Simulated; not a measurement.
All numbers below come from an electronic-structure code, DFT PBE, scalar-relativistic, plane waves, PAW. Settings: cutoff 420 eV, Γ-centred meshes spaced at most about 0.3 Å⁻¹, and about 0.25 Å⁻¹ or finer for metals (2π included), Gaussian smearing. No spin polarisation in the final relaxations.

All energies are static (0 K, no zero-point motion). All come from trial cells, and lower structures may exist.

Question: Order these relaxed structures of CaGe₃N by energy, lowest first, with the energy over the lowest of them.
A.

```
CELL_PARAMETERS angstrom
3.51737 2.03075 2.34486
-3.51737 2.03075 2.34486
0.00000 -4.06151 2.34486
ATOMIC_POSITIONS crystal
Ca 0.00785 0.00785 0.00785
Ge 0.47096 0.92750 0.47096
Ge 0.47096 0.47096 0.92750
Ge 0.92750 0.47096 0.47096
N 0.68477 0.68477 0.68477
```

B.

```
CELL_PARAMETERS angstrom
4.99692 0.00000 0.00000
0.00000 3.83828 0.00000
-0.87071 0.00000 5.24740
ATOMIC_POSITIONS crystal
Ca 0.59498 0.50000 0.50451
Ge 0.09586 0.00000 0.31025
Ge 0.14414 0.50000 0.92828
Ge 0.51545 0.00000 0.96310
N 0.72188 0.00000 0.29386
```

C.

```
CELL_PARAMETERS angstrom
4.49252 0.00000 0.00000
-0.87626 4.41880 0.00000
-0.90691 -0.52775 5.23866
ATOMIC_POSITIONS crystal
Ca 0.86984 0.81556 0.73973
Ge 0.84666 0.30336 0.31574
Ge 0.38679 0.42664 0.99754
Ge 0.30077 0.84261 0.32559
N 0.09594 0.11183 0.12140
```

D.

```
CELL_PARAMETERS angstrom
3.04870 -3.81076 0.00000
3.04870 3.81076 0.00000
0.00000 0.00000 4.09449
ATOMIC_POSITIONS crystal
Ca 0.50000 0.50000 0.50000
Ge 0.00000 0.00000 0.50000
Ge 0.50000 0.00000 0.00000
Ge 0.00000 0.50000 0.00000
N 0.00000 0.00000 0.00000
```

Answer: B (0 meV/atom), C (92 meV/atom), A (110 meV/atom), D (512 meV/atom). Forms: B Pm; C P1; A R3m; D Cmmm. Counting Ge or N atoms around Ca (for each partner element, those within 1.25 times its shortest distance or 1.15 times the sum of covalent radii, where it is the nearest in units of that sum or under 1.3; a plus sign parts groups by distance over the sum of covalent radii): B has Ca 13; C has Ca 10; A has Ca 13; D has Ca 10+2. C holds Ge–Ge units of three or more atoms (shortest 2.61 Å) (bonds between like non-metal atoms; other contacts aren't counted).

Cells relaxed within their symmetry can be saddle points. Some types were kept out of the candidates beforehand, so the set may lack a known form.

Time and hardware: 4 of the runs behind this (PBE cell relaxation; inputs of 5 atoms) took 2.4 to 13 min of wall time each, on one thread of Intel Xeon at 2.7 GHz. Launch command: `dft run input.yaml --threads 1 --pin off --max-ram 2560MiB --backend cpu --events-out ev --progress --plain --runs-dir out`. The hosts were shared with other jobs. The program was a development build.
